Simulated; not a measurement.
# What DFT gives for Li2S

```
CELL_PARAMETERS angstrom
0.00000 2.98122 2.98122
2.98122 0.00000 2.98122
2.98122 2.98122 0.00000
ATOMIC_POSITIONS crystal
Li 0.25000 0.25000 0.25000
Li 0.75000 0.75000 0.75000
S 0.00000 0.00000 0.00000
```

The numbers come from plane-wave PAW DFT: PBE, no spin polarisation, 420 eV, 7×7×7 Γ-centred k points, tetrahedron occupations. Nothing was relaxed.

Problem. Is it stable against the elements?

Solution. -1.33 eV an atom against the elements' usual phases (free molecules for gases, crystals otherwise, with no correction for O₂ or N₂), so it is bound against them; other compounds may still compete. Relaxing would lower it.

Problem. Describe some of the short contacts.

Solution. Li–S at 2.58 Å: least valence density 0.10 e/Å³ and ELF 0.03 there, a closed-shell (ionic or weak) contact. Li–Li at 2.98 Å: least valence density 0.05 e/Å³ and ELF 0.03 there, a closed-shell (ionic or weak) contact. Both are smooth PAW fields, read partly inside the augmentation spheres.

Problem. What is the band gap?

Solution. The gap is 3.45 eV, indirect (the least direct gap found is 3.62 eV). A semilocal functional usually gives too small a gap.

Problem. Is the cell too large or too small?

Solution. The pressure is -4.2 GPa (compression positive), so with the atoms held at these fractions the cell would first shrink.

Origin: a known structure type with other elements, at an estimated volume, so it need not be a known compound. Caveats: empty levels are not fully converged; forces and stress under tetrahedra may miss the slope of the energy.

Time and hardware: the run behind this (3 atoms in its input) took 13 s on one thread (processor not recorded). The program was a development build.
